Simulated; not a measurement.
Level of theory: DFT PBE, scalar-relativistic, plane waves, PAW. All cells share a 420 eV cutoff and Γ-centred k meshes spaced at most about 0.3 Å⁻¹ (about 0.25 or finer for metals, 2π included). No spin polarisation.

Temperature and zero-point effects are left out.

Two forms of La2Hf2O were relaxed alike.

A.

```
La Hf O
1.0
     3.49018    0.00000    0.00000
    -1.74509    3.02259    0.00000
     0.00000    0.00000   11.38468
La Hf O
2 2 1
Direct
  0.33333 0.66667 0.13550
  0.66667 0.33333 0.86450
  0.33333 0.66667 0.60025
  0.66667 0.33333 0.39975
  0.00000 0.00000 0.00000
```

B.

```
La Hf O
1.0
     4.54202    0.00000    0.00000
     0.00000    4.54202    0.00000
     0.00000    0.00000    5.41503
La Hf O
2 2 1
Direct
  0.00000 0.00000 0.00000
  0.50000 0.50000 0.00000
  0.00000 0.50000 0.50000
  0.50000 0.00000 0.50000
  0.50000 0.50000 0.50000
```

Question: Which form is favoured at zero pressure, and by what margin per atom?

Answer: B is lower, by 7 meV/atom. A has space group P-3m1 (No. 164), 24.0 Å³/atom and no gap on its mesh; B has space group P4/mmm (No. 123), 22.3 Å³/atom and no gap. The denser one is the lower, and pressure would at first widen the difference. In A, La has 3 O at 2.54 Å, 9 La at 3.49–3.69 Å and 3 Hf at 3.62 Å; Hf is surrounded by 3 Hf at 3.04 Å, 6 Hf at 3.49 Å and 3 La at 3.62 Å; O has 6 La at 2.54 Å. In B, La on its first site is surrounded by 4 La at 3.21 Å, 8 Hf at 3.53 Å, 8 O at 4.20 Å and 4 La at 4.54 Å; Hf is surrounded by 2 O at 2.27 Å, 4 Hf at 3.21 Å and 8 La at 3.53 Å; O is surrounded by 4 Hf at 2.27 Å and 2 La at 2.71 Å; 1 more site not described. Both come from invented guesses. Shaken at random and relaxed again, A came back.

The k mesh leaves some 4 meV/atom of noise in the energy of each metallic cell. These runs have no spin–orbit coupling, which can matter for Hf. Cells without such a test can be saddle points.
